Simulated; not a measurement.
**NiCl2, rutile type: two electronic states of one cell**

Aim: solve NiCl2, rutile type (a known structure type filled with other elements, at an estimated volume) from each of its saved states, at one geometry and mesh, and see which is lowest and how they differ.

Method: DFT, LDA, with U_eff = 2.71 eV on Ni d, plane waves, PAW.

## Step 1: The structure

Symmetry: P4_2/mnm, No. 136, tetragonal system. Conventional cell: a = 5.767 Å, b = 5.767 Å, c = 3.791 Å, α = 90.00°, β = 90.00°, γ = 90.00°. Ni (site symmetry mmm) has 6 Cl at 2.48 Å as nearest neighbours. Cl (site symmetry m2m) is surrounded by 3 Ni at 2.48 Å.

Structure file:

```
CELL_PARAMETERS angstrom
5.76680 0.00000 0.00000
0.00000 5.76680 0.00000
0.00000 0.00000 3.79081
ATOMIC_POSITIONS crystal
Ni 0.00000 0.00000 0.00000
Ni 0.50000 0.50000 0.50000
Cl 0.30400 0.30400 0.00000
Cl 0.69600 0.69600 0.00000
Cl 0.80400 0.19600 0.50000
Cl 0.19600 0.80400 0.50000
```

The states: A, Ni1 up, Ni2 up (collinear spin); B, Ni1 up, Ni2 down (collinear spin). Each run reads its own saved solution as saved_state.

## Step 2: Run from state A

Contents of input.yaml:

```yaml
crystal:
  lattice:
    - [5.76679675, 0.0, 0.0]
    - [0.0, 5.76679675, 0.0]
    - [0.0, 0.0, 3.79081352]
  atoms:
    - { symbol: Ni, position: [0.0, 0.0, 0.0], spin: 2.0 }
    - { symbol: Ni, position: [0.5, 0.5, 0.5], spin: 2.0 }
    - { symbol: Cl, position: [0.304, 0.304, 0.0] }
    - { symbol: Cl, position: [0.696, 0.696, 0.0] }
    - { symbol: Cl, position: [0.804, 0.196, 0.5] }
    - { symbol: Cl, position: [0.196, 0.804, 0.5] }
kpoints:
  mp_grid: { grid: [4, 4, 6], shift: [0, 0, 0] }
magnetization:
  spin_polarized: true
scf:
  occupations: { method: fermi_dirac, width: 0.0104 }
  lower_state_search: "off"
  max_iter: 200
hamiltonian:
  pseudopotentials: { kind: paw }
  xc: lda
  hubbard:
    projectors: all-electron-ortho-atomic
    sites: [{ species: Ni, l: d, u_eff: 2.71 }]
basis:
  ecutwfc: 420
  fft_grid_basis: typed
output:
  forces: true
  stress: true
  eigenvalues: true
  bader: true
  populations: true
  elf: true
  write_potential: true
  volumetric_format: npy
  dos:
    e_range: [-12, 8]
    de: 0.05
    projected: { site_lists: { Cl: [Cl], Ni: [Ni] } }
checkpoint:
  read: saved_state
```

The program printed (excerpt; [...] marks lines left out):

```text
Warning: RAYON_NUM_THREADS=1 ignored (pool sized by the plan → 1); use --threads N
Ni: projections on atomic orbitals take those of the free atom [Ne] 3s2 3p6 3d8 4s2, of charge +0.00 (hamiltonian.pseudopotentials.projection_atoms); the dataset's partial waves leave at most 1.6e-6 of an orbital's norm unspanned inside its sphere
Cl: projections on atomic orbitals take those of the free atom [Ne] 3s2 3p5, of charge +0.00 (hamiltonian.pseudopotentials.projection_atoms); the dataset's partial waves leave at most 2.1e-7 of an orbital's norm unspanned inside its sphere
[...]
Pseudopotentials: kind: paw
Pseudopotential: Ni, paw, valence charge 18, recommended cutoff 420 eV (normal), Ni.paw
Pseudopotential: Cl, paw, valence charge 7, recommended cutoff 420 eV (normal), Cl.paw
Functional definition: SPW92
[...]
Crystal: 6 atoms, lattice volume = 126.067 Å³
Basis set: ecut = 420 eV, 2481 PW (Γ)
Bands: 41, of which v1, the nominal top of the filled ones, is band 32 counted from 1 (31 counted from 0)
Symmetry: 16 space group operations
Space group: P42/mnm (ITA 136), of the structure as read, at distance tolerance 5.0e-5 Å
Magnetic group: BNS 136.495 (UNI 1155), of the structure as read, at distance tolerance 5.0e-5 Å
k-points: 24 of 96
[...]
Starting moments: Σ|m| = 4 μB on 2 of 6 sites; this step starts from the density that it was given
[...]
Free energy (F): -15723.626402 eV
[...]
E sigma→0 (E₀):  -15723.626402 eV
Fermi energy:    4.335118 eV
[...]
--- Forces (eV/Å), atoms counted from 1 ---
  atom   1  Ni     0.00000000    -0.00000000    -0.00000000
  atom   2  Ni     0.00000000    -0.00000000    -0.00000000
  atom   3  Cl     0.17264222     0.17264222     0.00000000
  atom   4  Cl    -0.17264222    -0.17264222    -0.00000000
  atom   5  Cl     0.17264222    -0.17264222    -0.00000000
  atom   6  Cl    -0.17264222     0.17264222     0.00000000
[...]
--- Stress (GPa, compression-positive) ---
       -8.313388       0.000000       0.000000
        0.000000      -8.313388       0.000000
        0.000000       0.000000     -11.670946
  P = ⅓ Tr σ = -9.4326 GPa (-94.326 kbar)
--- Band table (eV; the first three rows and the last of 48) ---
[...]
Occupation matrices written to <dir>
--- Löwdin populations: 6 sites ---
  site symbol       q [e]    m [muB]
     0     Ni     17.0143     1.5229
     1     Ni     17.0143     1.5229
     2     Cl      7.4155     0.2382
     3     Cl      7.4155     0.2382
     4     Cl      7.4155     0.2382
     5     Cl      7.4155     0.2382
  spilling = 0.004836 (of n_electrons = 64.000000)
--- Bader charges: 6 sites ---
  site symbol  charge [e]  shift [e]    m [muB]
     0     Ni      0.9851     0.0025     1.5754
     1     Ni      0.9851     0.0025     1.5754
     2     Cl     -0.4926     0.0013     0.2123
     3     Cl     -0.4926     0.0013     0.2123
     4     Cl     -0.4926     0.0013     0.2123
     5     Cl     -0.4926     0.0013     0.2123
  estimated error of the sums over rays = 1.5e-4 e
```

Wall time 57 s (1 thread of an Arm CPU, shared host); peak memory 0.5 GiB.

## Step 3: State A: levels and charges

Counts of states in windows (eV from the Fermi level; tetrahedra), total and projected:

| from | to | total | up | down | Cl p | Ni d |
| --- | --- | --- | --- | --- | --- | --- |
| -6.0 | -5.0 | 2.23 | 2.04 | 0.19 | 1.02 | 1.02 |
| -5.0 | -4.0 | 5.81 | 4.06 | 1.75 | 2.81 | 2.57 |
| -4.0 | -3.0 | 9.49 | 6.29 | 3.21 | 3.61 | 5.59 |
| -3.0 | -2.0 | 10.63 | 3.21 | 7.42 | 5.31 | 5.08 |
| -2.0 | -1.0 | 7.21 | 3.87 | 3.35 | 5.24 | 1.86 |
| -1.0 | 0.0 | 4.62 | 2.54 | 2.07 | 3.88 | 0.71 |
| 0.0 | 1.0 | 1.80 | 0.00 | 1.80 | 0.23 | 1.49 |
| 1.0 | 2.0 | 2.21 | 0.00 | 2.21 | 0.67 | 1.49 |
| 2.0 | 3.0 | 0.00 | 0.00 | 0.00 | 0.00 | 0.00 |
| 3.0 | 4.0 | 0.06 | 0.05 | 0.01 | 0.01 | 0.00 |

On the mesh the valence top lies at -0.31 eV and the conduction bottom at 0.30 eV on this scale.

By element, from the tables in the log (a charge is positive for electrons lost): Löwdin charges also hold the electrons that the projection spills.

| element | atoms | Bader charge (e) | Bader volume (Å³) | Löwdin charge (e) | Bader moment, size (μB) |
| --- | --- | --- | --- | --- | --- |
| Ni | 2 | +0.99 | 11.9 | +0.98 | 1.58 |
| Cl | 4 | -0.49 | 25.6 | -0.42 | 0.21 |

The Löwdin projection spills 0.5 % of the electrons and depends on the orbitals chosen; where it disagrees with Bader's partition, neither is an observable.

Eigenvalues of the corrected shells' occupation matrices:

| atom | shell | spin | eigenvalues |
| --- | --- | --- | --- |
| Ni1 | d | up | 1.00 1.00 1.00 1.00 1.00 |
| Ni1 | d | down | 0.23 0.24 0.99 0.99 1.00 |
| Ni2 | d | up | 1.00 1.00 1.00 1.00 1.00 |
| Ni2 | d | down | 0.23 0.24 0.99 0.99 1.00 |

The main site moments: Ni1 up, Ni2 up.

## Step 4: Run from state B

Edit input.yaml of step 2 so:

```diff
@@ -7,3 +7,3 @@
     - { symbol: Ni, position: [0.0, 0.0, 0.0], spin: 2.0 }
-    - { symbol: Ni, position: [0.5, 0.5, 0.5], spin: 2.0 }
+    - { symbol: Ni, position: [0.5, 0.5, 0.5], spin: -2.0 }
     - { symbol: Cl, position: [0.304, 0.304, 0.0] }
@@ -14,2 +14,16 @@
   mp_grid: { grid: [4, 4, 6], shift: [0, 0, 0] }
+  band_path:
+    path:
+      - [0.0, 0.0, 0.0]
+      - [0.0, 0.5, 0.0]
+      - [0.5, 0.5, 0.0]
+      - [0.0, 0.0, 0.0]
+      - [0.0, 0.0, 0.5]
+      - [0.0, 0.5, 0.5]
+      - [0.5, 0.5, 0.5]
+      - [0.0, 0.0, 0.5]
+      - [0.0, 0.5, 0.0]
+      - [0.0, 0.5, 0.5]
+      - [0.5, 0.5, 0.0]
+    npoints: 6
 magnetization:
```

The program printed (excerpt; [...] marks lines left out):

```text
Warning: RAYON_NUM_THREADS=1 ignored (pool sized by the plan → 1); use --threads N
Ni: projections on atomic orbitals take those of the free atom [Ne] 3s2 3p6 3d8 4s2, of charge +0.00 (hamiltonian.pseudopotentials.projection_atoms); the dataset's partial waves leave at most 1.6e-6 of an orbital's norm unspanned inside its sphere
Cl: projections on atomic orbitals take those of the free atom [Ne] 3s2 3p5, of charge +0.00 (hamiltonian.pseudopotentials.projection_atoms); the dataset's partial waves leave at most 2.1e-7 of an orbital's norm unspanned inside its sphere
[...]
Pseudopotentials: kind: paw
Pseudopotential: Ni, paw, valence charge 18, recommended cutoff 420 eV (normal), Ni.paw
Pseudopotential: Cl, paw, valence charge 7, recommended cutoff 420 eV (normal), Cl.paw
Functional definition: SPW92
[...]
Crystal: 6 atoms, lattice volume = 126.067 Å³
Basis set: ecut = 420 eV, 2481 PW (Γ)
[...]
--- Stress (GPa, compression-positive) ---
       -8.798104      -0.000005       0.000000
       -0.000005      -8.798104       0.000000
        0.000000       0.000000     -12.688828
  P = ⅓ Tr σ = -10.0950 GPa (-100.950 kbar)
--- Band table (eV; the first three rows and the last of 56) ---
[...]
Occupation matrices written to <dir>
--- Löwdin populations: 6 sites ---
  site symbol       q [e]    m [muB]
     0     Ni     17.0471     1.4454
     1     Ni     17.0471    -1.4454
     2     Cl      7.3998    -0.0746
     3     Cl      7.3998    -0.0746
     4     Cl      7.3998     0.0746
     5     Cl      7.3998     0.0746
  spilling = 0.004788 (of n_electrons = 64.000000)
--- Bader charges: 6 sites ---
  site symbol  charge [e]  shift [e]    m [muB]
     0     Ni      0.9580     0.0026     1.4770
     1     Ni      0.9580     0.0026    -1.4770
     2     Cl     -0.4790     0.0013    -0.0613
     3     Cl     -0.4790     0.0013    -0.0613
     4     Cl     -0.4790     0.0013     0.0613
     5     Cl     -0.4790     0.0013     0.0613
  estimated error of the sums over rays = 1.7e-4 e
```

It took 85 s on 1 thread of an Arm CPU, shared host; peak memory 0.73 GiB.

## Step 5: State B: levels and charges

States per cell by energy window, from dos.tsv and pdos.tsv (tetrahedra; eV from the Fermi level):

| from | to | total | up | down | Cl p | Ni d |
| --- | --- | --- | --- | --- | --- | --- |
| -6.0 | -5.0 | 1.96 | 0.98 | 0.98 | 1.18 | 0.51 |
| -5.0 | -4.0 | 6.61 | 3.30 | 3.30 | 3.13 | 3.10 |
| -4.0 | -3.0 | 8.30 | 4.16 | 4.16 | 3.59 | 4.44 |
| -3.0 | -2.0 | 10.14 | 5.07 | 5.07 | 4.68 | 5.27 |
| -2.0 | -1.0 | 9.43 | 4.71 | 4.71 | 6.31 | 2.95 |
| -1.0 | 0.0 | 3.56 | 1.77 | 1.77 | 2.90 | 0.63 |
| 0.0 | 1.0 | 1.29 | 0.65 | 0.65 | 0.25 | 0.99 |
| 1.0 | 2.0 | 2.71 | 1.35 | 1.35 | 0.75 | 1.91 |
| 2.0 | 3.0 | 0.00 | 0.00 | 0.00 | 0.00 | 0.00 |
| 3.0 | 4.0 | 0.06 | 0.03 | 0.03 | 0.01 | 0.00 |

On the mesh the valence top lies at -0.55 eV and the conduction bottom at 0.55 eV on this scale.

By element, from the tables in the log (a charge is positive for electrons lost): Löwdin charges also hold the electrons that the projection spills.

| element | atoms | Bader charge (e) | Bader volume (Å³) | Löwdin charge (e) | Bader moment, size (μB) |
| --- | --- | --- | --- | --- | --- |
| Ni | 2 | +0.96 | 12.0 | +0.95 | 1.48 |
| Cl | 4 | -0.48 | 25.5 | -0.40 | 0.06 |

The Löwdin projection spills 0.5 % of the electrons and depends on the orbitals chosen; where it disagrees with Bader's partition, neither is an observable.

Eigenvalues of the corrected shells' occupation matrices:

| atom | shell | spin | eigenvalues |
| --- | --- | --- | --- |
| Ni1 | d | up | 0.99 0.99 0.99 0.99 1.00 |
| Ni1 | d | down | 0.26 0.27 0.99 0.99 0.99 |
| Ni2 | d | up | 0.26 0.27 0.99 0.99 0.99 |
| Ni2 | d | down | 0.99 0.99 0.99 0.99 1.00 |

The main site moments: Ni1 up, Ni2 down.

## Step 6: Results

| state | free energy (meV/atom) | largest site moment (μB) | size of the net moment (μB/cell) | gap (eV) | pressure (GPa) | largest force (eV/Å) | SCF cycles |
| --- | --- | --- | --- | --- | --- | --- | --- |
| A | 31.4 | 1.57 | 4.00 | 0.61 | -9.4 | 0.24 | 8 |
| B | 0.0 | 1.48 | 0.00 | 1.10 | -10.1 | 0.25 | 11 |

What this shows: State B wins by 31.4 meV per atom over A. Gaps that take in a band path and gaps read on the mesh alone aren't sampled alike. At the same volume their pressures differ by 0.7 GPa. Every run converged, so convergence alone does not show that a state is the lowest.

Caveats: gaps of Fe, Co and Ni magnets can come out low on these datasets.
